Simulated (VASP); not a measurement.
Here is a VASP 6.6.1 calculation.

File INCAR:

```
SYSTEM = CdSe2O5
ALGO = Fast
EDIFF = 1E-7
ENCUT = 520
GGA = PE
ISIF = 2
ISMEAR = -1
LASPH = .True.
LCHARG = .False.
LREAL = Auto
LWAVE = .False.
NBANDS = 68
NELM = 100
PREC = Accurate
SIGMA = 0.05
```

File KPOINTS:

```
k-points
0
Gamma
  3 3 3
  0 0 0
```

Contents of POSCAR:

```
CdSe2O5
1.0
    4.0785540000      5.6756730000      0.0490790000
    3.9721520000     -5.6002440000      0.0627210000
    2.8901500000      0.0340860000     -5.1439750000
Cd Se O
2 4 10
Direct
    0.6026543452      0.4241025342      0.7580436934
    0.4112567488      0.5623258179      0.2522725533
    0.2629251236      0.9657446818      0.4252723962
    0.0311516561      0.7262887448      0.0982682553
    0.7163101742      1.0317575891      0.6078135401
    0.9535533387      0.2662239776      0.9266647444
    0.4323742175      0.8665954684      0.3444933594
    0.1296738500      0.5185119046      0.1414895772
    0.5101392527      0.0740061454      0.7530331823
    0.9245977489      0.4898683688      0.7415042583
    0.4528028305      0.2656631646      0.2542611054
    0.7375847084      0.6040576580      0.3054526937
    0.6087663268      0.7356083265      0.7896647500
    0.2669874160      0.3826390665      0.7529152028
    0.1485028196      0.9880043187      0.1813300004
    0.8831822714      0.0411393295      0.7848827031
```

Potentials or basis: VASP PAW PBE potentials, release 64 (Cd, Se, O).

Command:

```bash
$ cat potpaw_PBE.64/Cd/POTCAR potpaw_PBE.64/Se/POTCAR potpaw_PBE.64/O/POTCAR > POTCAR
$ mpirun -np 1 vasp_std > vasp.out
```

Problem. Estimate the largest force.

Solution. 5.575 eV/Å.

Problem. Predict the pressure.

Solution. 2.8 GPa.

Forces in eV/Å, atoms in the order of the input:
```
Cd  -1.231 -1.177 -0.211
Cd   0.608  0.011 -0.423
Se   2.034 -5.188 -0.149
Se  -1.789 -1.265 -0.189
Se  -2.397  3.696  0.399
Se   2.911  2.236  2.854
O    0.162  4.365  1.334
O    0.171 -2.130 -0.913
O   -0.007 -2.201 -1.182
O    0.273  1.597 -0.550
O   -1.824  1.093 -0.509
O    1.988  1.845  1.012
O    0.395 -1.038  0.883
O   -2.699 -2.095 -0.979
O   -1.206  0.820 -0.631
O    2.612 -0.569 -0.746
```

Caveat: forces of over 1 eV/Å show positions far from the minimum, so gaps and moduli don't describe the material at rest.

The PBE single point behind this (16 atoms in its input) took 3 min of wall time on one MPI rank of AMD EPYC 9R45 (Zen 5). The host was shared with other jobs.
